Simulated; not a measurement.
The calculation used DFT PBE, scalar-relativistic, plane waves, PAW. Several structures of AlV2N3 were relaxed, and the powder pattern of one of them was computed from 10° to 70° in 2θ (λ = 1.5406 Å; lines under 1 % are left out).

Cu Kα1 powder pattern (kinematic, no thermal factors).
```csv
2θ (°),relative intensity
13.83,40
31.07,100
31.87,5
34.16,6
37.70,87
42.35,45
47.52,17
53.45,31
55.28,63
57.28,5
57.59,2
59.91,3
64.78,9
66.89,2
68.85,15
```

Task: Which structure gives it?
A.

```cif
data_structure
_symmetry_space_group_name_H-M 'P6_3/mmc'
_symmetry_Int_Tables_number 194
_cell_length_a 3.3207
_cell_length_b 3.3207
_cell_length_c 12.7945
_cell_angle_alpha 90.000
_cell_angle_beta 90.000
_cell_angle_gamma 120.000
_cell_volume 122.18
loop_
_atom_site_label
_atom_site_type_symbol
_atom_site_symmetry_multiplicity
_atom_site_Wyckoff_symbol
_atom_site_fract_x
_atom_site_fract_y
_atom_site_fract_z
_atom_site_occupancy
Al1 Al 2 c 0.33333 0.66667 0.25000 1
V1 V 4 f 0.33333 0.66667 0.92868 1
N1 N 4 f 0.33333 0.66667 0.08709 1
N2 N 2 d 0.33333 0.66667 0.75000 1
```

B.

```cif
data_structure
_symmetry_space_group_name_H-M 'P-62m'
_symmetry_Int_Tables_number 189
_cell_length_a 4.8061
_cell_length_b 4.8061
_cell_length_c 2.6343
_cell_angle_alpha 90.000
_cell_angle_beta 90.000
_cell_angle_gamma 120.000
_cell_volume 52.70
loop_
_atom_site_label
_atom_site_type_symbol
_atom_site_symmetry_multiplicity
_atom_site_Wyckoff_symbol
_atom_site_fract_x
_atom_site_fract_y
_atom_site_fract_z
_atom_site_occupancy
Al1 Al 1 a 0.00000 0.00000 0.00000 1
V1 V 2 c 0.66667 0.33333 0.00000 1
N1 N 3 g 0.33684 0.33684 0.50000 1
```

C.

```cif
data_structure
_symmetry_space_group_name_H-M 'P-6m2'
_symmetry_Int_Tables_number 187
_cell_length_a 2.7745
_cell_length_b 2.7745
_cell_length_c 7.8389
_cell_angle_alpha 90.000
_cell_angle_beta 90.000
_cell_angle_gamma 120.000
_cell_volume 52.26
loop_
_atom_site_label
_atom_site_type_symbol
_atom_site_symmetry_multiplicity
_atom_site_Wyckoff_symbol
_atom_site_fract_x
_atom_site_fract_y
_atom_site_fract_z
_atom_site_occupancy
Al1 Al 1 f 0.66667 0.33333 0.50000 1
V1 V 2 i 0.66667 0.33333 0.83262 1
N1 N 1 c 0.33333 0.66667 0.00000 1
N2 N 2 h 0.33333 0.66667 0.33630 1
```

Result: A. Its strongest line, at 2θ = 31.07°, has d = λ/(2 sin θ) = 2.876 Å and is the (1 0 0) reflection of the conventional P6_3/mmc cell with a = 3.321 Å, c = 12.794 Å. The others have their strongest lines at 51.4° (B); 51.6° (C).

The cells needn't be stable.
